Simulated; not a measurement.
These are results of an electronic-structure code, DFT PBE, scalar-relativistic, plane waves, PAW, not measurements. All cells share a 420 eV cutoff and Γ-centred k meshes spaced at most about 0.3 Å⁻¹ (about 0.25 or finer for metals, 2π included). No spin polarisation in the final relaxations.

These are static total energies at zero pressure. All come from trial cells, and lower structures may exist.

Question: Order these relaxed structures of RbSiPb by energy, lowest first, with the energy over the lowest of them.
A.

Space group P4/nmm:1 (No. 129). a = 4.993 Å, b = 4.993 Å, c = 8.457 Å, α = 90.00°, β = 90.00°, γ = 90.00°
```
atom  site  symmetry       x       y       z
  Rb    2c       4mm  0.5000  0.0000  0.6819
  Si    2a      -4m2  0.0000  0.0000  0.0000
  Pb    2c       4mm  0.5000  0.0000  0.1797
```

B.

Space group Pmmm (No. 47). a = 2.915 Å, b = 6.863 Å, c = 7.597 Å, α = 90.00°, β = 90.00°, γ = 90.00°
| atom | site | symmetry | x | y | z |
| --- | --- | --- | --- | --- | --- |
| Rb | 1c | mmm | 0.0000 | 0.0000 | 0.5000 |
| Si | 1g | mmm | 0.0000 | 0.5000 | 0.5000 |
| Pb | 1a | mmm | 0.0000 | 0.0000 | 0.0000 |

C.

Space group P-6m2 (No. 187). a = 4.782 Å, b = 4.782 Å, c = 5.760 Å, α = 90.00°, β = 90.00°, γ = 120.00°
```
atom  site  symmetry       x       y       z
  Rb    1e      -6m2  0.6667  0.3333  0.0000
  Si    1d      -6m2  0.3333  0.6667  0.5000
  Pb    1b      -6m2  0.0000  0.0000  0.5000
```

D.

Space group P4/mmm (No. 123). a = 4.101 Å, b = 4.101 Å, c = 6.725 Å, α = 90.00°, β = 90.00°, γ = 90.00°
| atom | site | symmetry | x | y | z |
| --- | --- | --- | --- | --- | --- |
| Rb | 1b | 4/mmm | 0.0000 | 0.0000 | 0.5000 |
| Si | 1a | 4/mmm | 0.0000 | 0.0000 | 0.0000 |
| Pb | 1c | 4/mmm | 0.5000 | 0.5000 | 0.0000 |

Answer: A (0 meV/atom), C (106 meV/atom), D (239 meV/atom), B (932 meV/atom). Forms: A P4/nmm; C P-6m2; D P4/mmm; B Pmmm. Counting Si atoms around Pb and Rb (those within 1.25 times the shortest such distance or 1.15 times the sum of covalent radii, 1.27 where that leaves under three; a plus sign parts nearer from farther groups; the shortest distance is added where it exceeds 1.18 times the sum of covalent radii): A has Rb 4, Pb 4; C has Rb 6 from 4.0 Å, Pb 3; D has Rb 2, Pb 4; B has Rb 2, Pb 4+8 from 5.1 Å. Even the lowest lies +0.11 eV/atom against the elements.

Spin–orbit coupling, which can matter for Pb, is left out. A magnetic state wasn't ruled out in cells without spin, among them P-6m2, P4/mmm, Pmmm. Cells relaxed within their symmetry can be saddle points. Some types were kept out of the candidates beforehand, so the set may lack a known form.

Cost: 4 of the runs behind this (PBE cell relaxation; inputs of 3 to 6 atoms) needed 50 s to 2.7 min of wall time each, on one thread of AMD EPYC 7R13 (Zen 3). Launch command: `dft run input.yaml --threads 1 --pin off --max-ram 2560MiB --backend cpu --events-out ev --progress --plain --runs-dir out`. The hosts were shared, so the times are rough. The program was a development build.
